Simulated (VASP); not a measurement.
## AlGaN2: relaxation of cell and atoms with PBE

AlGaN2:

```xyz
8
Lattice="-2.9226 2.9226 3.8228 2.9226 -2.9226 3.8228 2.9226 2.9226 -3.8228" Properties=species:S:1:pos:R:3 pbc="T T T"
Al    0.0000    0.0000    3.8228
Al    0.0000    0.0000    0.0000
Ga    0.0000    0.0000    1.9334
Ga    0.0000    0.0000    5.7122
N     1.9883    1.9883    0.0000
N     0.9343    0.9343    3.8228
N     0.9343   -0.9343    3.8228
N    -0.9343    0.9343    3.8228
```

The cell was built by a generator and needn't be a form met in nature.

| Quantity | Value |
| --- | --- |
| Program | VASP 6.6.1 |
| Task | relaxation of cell and atoms |
| Functional | PBE |
| Potentials or basis | VASP PAW PBE potentials, release 64 (Al, Ga_d, N) |
| Cutoff | 520 eV |
| k mesh | 4 × 4 × 4 |
| Occupations | gaussian, width 0.15 eV |
| Spin | no spin polarisation |
| Further INCAR settings | PREC = Normal; ALGO = Fast; EDIFF = 0.0001; IBRION = 2; EDIFFG = -0.08; NSW = 24; ISIF = 3 |

```json
{
  "Relaxed volume": "17.10 Å³/atom",
  "Relaxed cell": "a = 6.256 Å, b = 6.256 Å, c = 6.256 Å, α = 130.91°, β = 130.91°, γ = 71.95°",
  "Space group after relaxing (to 0.05 Å)": "P4/mmm (No. 123)",
  "Energy gained by relaxing": "4759.6 meV/atom",
  "Ionic steps": "15",
  "Pressure after relaxing": "0.0 GPa",
  "Largest force after relaxing": "0.034 eV/Å",
  "Band gap on the k mesh": "none (metal or under the smearing width)"
}
```

Forces in eV/Å, atoms in the order of the input:
```
Al   0.000  0.000  0.000
Al   0.000  0.000  0.000
Ga   0.000  0.000  0.034
Ga   0.000  0.000 -0.034
N   -0.024 -0.024  0.000
N    0.024  0.024  0.000
N    0.024 -0.024  0.000
N   -0.024  0.024  0.000
```

The path:
```csv
step,energy change (eV),largest force (eV/Å),pressure (GPa),volume (Å³)
1,0.0000,36.5371,98.53,130.62
2,78.3247,20.1616,1.19,426.60
3,200.1287,0.8385,-7.62,324.67
4,-23.0226,2.2679,-8.76,308.79
5,-24.9697,2.2784,-8.97,253.04
6,-26.8032,2.0075,-4.39,185.16
7,-27.6807,1.3736,3.62,156.31
8,-35.7553,0.5581,-13.86,172.39
9,-35.8517,0.5587,-13.99,172.87
10,-37.9506,0.6199,0.22,138.31
11,-37.9662,0.6670,-1.63,140.34
12,-37.9646,0.6548,-0.77,139.73
13,-38.0616,0.3465,0.34,136.83
14,-38.0618,0.3121,0.08,136.92
15,-38.0769,0.0340,0.01,136.78
```

Final structure:
```cif
data_structure
_symmetry_space_group_name_H-M 'P 1'
_symmetry_Int_Tables_number 1
_cell_length_a 6.2562
_cell_length_b 6.2562
_cell_length_c 6.2562
_cell_angle_alpha 130.912
_cell_angle_beta 130.912
_cell_angle_gamma 71.954
_cell_volume 136.78
loop_
_atom_site_label
_atom_site_type_symbol
_atom_site_fract_x
_atom_site_fract_y
_atom_site_fract_z
_atom_site_occupancy
Al1 Al 0.50000 0.50000 0.00000 1
Al2 Al 0.00000 0.00000 0.00000 1
Ga1 Ga 0.24911 0.24911 0.00000 1
Ga2 Ga 0.75089 0.75089 0.00000 1
N1 N 0.25007 0.25007 0.50015 1
N2 N 0.74993 0.74993 0.49985 1
N3 N 0.25007 0.74993 0.00000 1
N4 N 0.74993 0.25007 0.00000 1
```

Levels at points of the mesh, in eV from the Fermi level:
```csv
k point,band 22,band 23,band 24,band 25,band 26,band 27,band 28,band 29,band 30,band 31
"(0.00, 0.00, 0.00)",-2.21,-2.21,-0.55,0.12,0.78,0.78,2.07,2.66,2.79,2.79
"(0.50, 0.00, 0.00)",-2.14,-1.60,-1.59,-1.02,-1.01,1.18,1.18,1.32,1.34,2.97
"(0.50, 0.50, 0.00)",-2.70,-1.57,-1.08,-0.83,-0.82,-0.82,-0.07,0.35,1.82,2.02
"(0.50, 0.50, 0.50)",-1.34,-0.66,-0.55,-0.07,0.00,0.08,0.78,0.78,1.07,1.07
```

Wall time 2.6 min on 4 MPI ranks on Intel(R) Xeon(R) 6975P-C (Granite Rapids), on a shared host, peak memory 0.22 GiB a rank.

Caveat: the k mesh is coarse (spacing up to 0.38 Å⁻¹), so the values aren't converged; the relaxation stopped at a loose force limit of 0.08 eV/Å, so its end isn't a converged minimum.
